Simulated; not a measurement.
Level of theory: DFT PBE, scalar-relativistic, plane waves, PAW. All cells share a 420 eV cutoff and Γ-centred k meshes spaced about 0.3 Å⁻¹ or finer (0.25 for metals, 2π included). No spin polarisation.

Relaxed structures of ZnCd2SeS2, with energies over the first row. Coordination counts S or Se atoms around Cd and Zn (for each partner element, those within 1.25 times its shortest distance or 1.15 times the sum of covalent radii, where it is the nearest in units of that sum or under 1.3).

```
#    form                              sites  V (Å³/atom)  coordination  ΔE (meV/atom)
1    Imm2          Zn 2a; Cd 4d; Se 2b; S 4d         25.1    Zn 4, Cd 4              0
2  Cmc2_1          Zn 4a; Cd 8b; Se 4a; S 8b         25.1    Zn 4, Cd 4              0
3    P3m1  Zn 1a; Cd 1b, 1c; Se 1b; S 1c, 1a         25.2    Zn 4, Cd 4             29
```

A further structure, relaxed alike:

Space group I-4m2 (No. 119). a = 4.120 Å, b = 4.120 Å, c = 17.717 Å, α = 90.00°, β = 90.00°, γ = 90.00°
```csv
atom,site,symmetry,x,y,z
Zn,2a,-4m2,0.0000,0.0000,0.0000
Cd,4e,2mm.,0.0000,0.0000,0.3440
Se,2d,-4m2,0.5000,0.0000,0.2500
S,4f,2mm.,0.0000,0.5000,0.0699
```

Problem. Where does it fall in the ranking, and at what energy?

Solution. It falls between rows 2 and 3, 11 meV/atom above row 1, with space group I-4m2 (No. 119) and 25.1 Å³/atom. Counting S or Se atoms around Cd and Zn, this cell and row 1 both have Zn 4, Cd 4. Around Zn lie 4 S at 2.40 Å; Cd has 2 S at 2.56 Å and 2 Se at 2.65 Å; around Se lie 4 Cd at 2.65 Å; S is surrounded by 2 Zn at 2.40 Å and 2 Cd at 2.56 Å.

With atoms moved at random, row 1 and row 2 came back. Row 3 and the further cell had no clear such test and can be saddle points.

Time and hardware: 4 of the runs behind this (PBE cell relaxation; inputs of 6 to 12 atoms) took 89 s to 7.3 min of wall time each, on one thread of Intel Xeon Platinum 8488C (Sapphire Rapids). Launch command: `dft run input.yaml --threads 1 --pin off --max-ram 2560MiB --backend cpu --events-out ev --progress --plain --runs-dir out`. The hosts were shared, so the times are rough. The program was a development build.
